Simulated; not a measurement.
LaN (WC-type structure)

Computed with an electronic-structure code (plane waves, PAW, 420 eV cutoff): PBE, scalar-relativistic, no spin polarisation, 12×12×10 k-mesh, Gaussian smearing of 0.05 eV; PAW files: the program's generated set soft_2.

```cif
data_structure
_symmetry_space_group_name_H-M 'P-6m2'
_symmetry_Int_Tables_number 187
_cell_length_a 3.5670
_cell_length_b 3.5670
_cell_length_c 3.2476
_cell_angle_alpha 90.000
_cell_angle_beta 90.000
_cell_angle_gamma 120.000
_cell_volume 35.79
loop_
_atom_site_label
_atom_site_type_symbol
_atom_site_symmetry_multiplicity
_atom_site_Wyckoff_symbol
_atom_site_fract_x
_atom_site_fract_y
_atom_site_fract_z
_atom_site_occupancy
La1 La 1 a 0.00000 0.00000 0.00000 1
N1 N 1 f 0.66667 0.33333 0.50000 1
```

The start was a prototype's sites filled with these elements. The Crystallography Open Database lists the compound in space group Fm-3m (rock salt), so this is a trial structure.

The cell above was scaled in volume, and shape and atoms were relaxed at each volume within its symmetry. Energies are counted from the cell above.

The cell is relaxed to zero pressure at this level.

| V (Å³/atom) | ΔE (meV/atom) | P from the stress (GPa) |
| --- | --- | --- |
| 16.909 | 20.38 | 6.91 |
| 17.177 | 10.54 | 4.85 |
| 17.535 | 2.57 | 2.32 |
| 17.893 | 0.00 | 0.01 |
| 18.251 | 2.35 | -2.08 |
| 18.608 | 9.15 | -3.97 |
| 19.145 | 26.75 | -6.47 |
| 19.682 | 52.08 | -8.62 |

**Question.** Do the energies and the pressures agree? Compare −ΔE/ΔV between neighbouring points (1 meV/Å³ = 0.1602 GPa) with the mean of their pressures.

**Answer.** 
```tsv
interval (Å³/atom)	−ΔE/ΔV (GPa)	mean P (GPa)
16.91 to 17.18	5.9	5.9
17.18 to 17.53	3.6	3.6
17.53 to 17.89	1.2	1.2
17.89 to 18.25	-1.1	-1.0
18.25 to 18.61	-3.0	-3.0
18.61 to 19.15	-5.3	-5.2
19.15 to 19.68	-7.6	-7.5
```
They differ by 0.03 GPa at most.

**Question.** What do the two routes give for V0, B0 and B0′?

**Answer.** A third-order Birch–Murnaghan fit of the energies: V0 = 17.89 Å³/atom, B0 = 110 GPa, B0′ = 4.0. A polynomial of P in ln V, with B = −dP/d ln V at P = 0: V0 = 17.89 Å³/atom, B0 = 110 GPa, B0′ = 3.9.

B0·V0 = 109.6 GPa × 17.89 Å³ = 12.24 eV/atom sets the scale: near the minimum ΔE ≈ ½ B0 V0 x², with x = V/V0 − 1, and a pressure of 1.1 GPa squeezes the volume by about 1 %. At the ends of the curve: x = −5.5 % predicts 18.5 meV/atom and the run gives 20.4; x = +10.0 % predicts 61.1 meV/atom and the run gives 52.1. The curve is steeper than the parabola on the compressed side and flatter on the expanded side: the bulk modulus rises with pressure.

For elements this heavy, spin–orbit coupling would shift levels and gaps; it isn't included here. The run is a metal.

Wall times with 2 atoms in the input, where recorded: PBE fixed-volume relaxation (7 runs), 9.8 to 11 s each; PBE single point, 13 s. They ran on 2 threads of Arm Neoverse V2. Launch command: `dft run input.yaml --threads 2 --pin off --max-ram 2662MiB --backend cpu --events-out ev --progress --plain --runs-dir out`. The times give a sense of scale, and aren't a controlled comparison. The hosts were shared, and the program was a development build.
